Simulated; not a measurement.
Relaxing iron (fcc)

Level of theory: DFT, PBE, plane waves (420 eV) with PAW, scalar-relativistic.

k-point mesh 12×12×9, Fermi-Dirac smearing 0.05 eV, starting moments 2.50, -2.50 μB. Cell and atoms relax.

Starting structure:

```
Fe
1.0
     2.55376    0.00000    0.00000
     0.00000    2.55376    0.00000
     0.00000    0.00000    3.61156
Fe
2
Direct
  0.00000 0.00000 0.00000
  0.50000 0.50000 0.50000
```

Question: What cell does the relaxation end in?

Answer: I4/mmm (spin ignored) with a = 2.421 Å, c = 3.681 Å (c/a = 1.520); 10.79 Å³ per atom against 11.78 at the start (-8.4 %).

The cell has left the fcc structure type; it ends in I4/mmm.

Question: How much energy does the relaxation gain?

Answer: 84.5 meV per atom.

Path of the relaxation (the plane waves are chosen anew near the end, which can shift the energy a little):

| step | E − E(final) (meV/atom) | V (Å³/atom) | P (GPa) | max force (eV/Å) |
| --- | --- | --- | --- | --- |
| 0 | 84.49 | 11.777 | -14.98 | 0.000 |
| 1 | 11.71 | 11.169 | -7.12 | 0.000 |
| 2 | 1.97 | 10.647 | 3.45 | 0.000 |
| 3 | -0.58 | 10.811 | -0.37 | 0.000 |
| 4 | -0.61 | 10.792 | 0.00 | 0.000 |
| 5 | 0.00 | 10.792 | 0.04 | 0.000 |

Question: Which magnetic state does it end in?

Answer: antiferromagnetic, largest moment 1.55 μB in the atomic sphere; moments 1.55, -1.55 μB.

The PBE relaxation behind this (2 atoms in its input) needed 1.8 min (wall time) on one thread of Intel Xeon Platinum 8259CL (Skylake/Cascade Lake). Command: `dft run input.yaml --threads 1 --pin off --max-ram 3584MiB --backend cpu --events-out ev --progress --plain --runs-dir out`. The host was shared, and the program was a development build.
